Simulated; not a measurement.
Level of theory: DFT PBE, scalar-relativistic, plane waves, PAW. All cells share a 420 eV cutoff and Γ-centred k meshes spaced at most about 0.3 Å⁻¹ (2π included). No spin polarisation.

Temperature and zero-point effects are left out.

Compare these two cells of Cd3HgSe4, each relaxed at this level.

A.

Space group I-42m (No. 121). a = 6.212 Å, b = 6.212 Å, c = 12.426 Å, α = 90.00°, β = 90.00°, γ = 90.00°
| atom | site | symmetry | x | y | z |
| --- | --- | --- | --- | --- | --- |
| Cd | 2b | -42m | 0.5000 | 0.5000 | 0.0000 |
| Cd | 4d | -4.. | 0.5000 | 0.0000 | 0.2500 |
| Hg | 2a | -42m | 0.0000 | 0.0000 | 0.0000 |
| Se | 8i | ..m | 0.7481 | 0.7481 | 0.1259 |

B.

Space group P-4m2 (No. 115). a = 4.398 Å, b = 4.398 Å, c = 12.393 Å, α = 90.00°, β = 90.00°, γ = 90.00°
| atom | site | symmetry | x | y | z |
| --- | --- | --- | --- | --- | --- |
| Cd | 2e | 2mm. | 0.0000 | 0.0000 | 0.7486 |
| Cd | 1c | -4m2 | 0.5000 | 0.5000 | 0.5000 |
| Hg | 1b | -4m2 | 0.5000 | 0.5000 | 0.0000 |
| Se | 2g | 2mm. | 0.5000 | 0.0000 | 0.8726 |
| Se | 2g | 2mm. | 0.5000 | 0.0000 | 0.3757 |

Question: Which placement of the atoms is lower in energy, and by how much?

Answer: They are level within the accuracy (under 1 meV/atom apart). The two share one framework of sites and differ in which element sits where. A has Cd and Hg ordered on zinc blende sites, space group I-42m (No. 121), 30.0 Å³/atom and a gap of 0.11 eV on its mesh; B has Cd and Hg ordered on zinc blende sites, space group P-4m2 (No. 115), 30.0 Å³/atom and a gap of 0.09 eV. Counting Se atoms around Cd and Hg (those within 1.25 times the shortest such distance or 1.15 times the sum of covalent radii, 1.27 where that leaves under three), A and B both have Cd 4, Hg 4. In A, Cd on a site of symmetry -42m is surrounded by 4 Se at 2.68 Å; Hg is surrounded by 4 Se at 2.71 Å; Se has 3 Cd at 2.68 Å and 1 Hg at 2.71 Å; 1 more site not described. In B, Cd on a site of symmetry 2mm is surrounded by 4 Se at 2.68 Å; Hg is surrounded by 4 Se at 2.71 Å; Se on its first site has 2 Cd at 2.68 Å and 2 Hg at 2.71 Å; 2 more sites not described. Both come from invented guesses.

These runs have no spin–orbit coupling, which can matter for Hg. Kohn–Sham gaps at this level usually fall short of measured ones. The missing spin–orbit coupling can work the other way here. Cells relaxed within their symmetry can be saddle points.
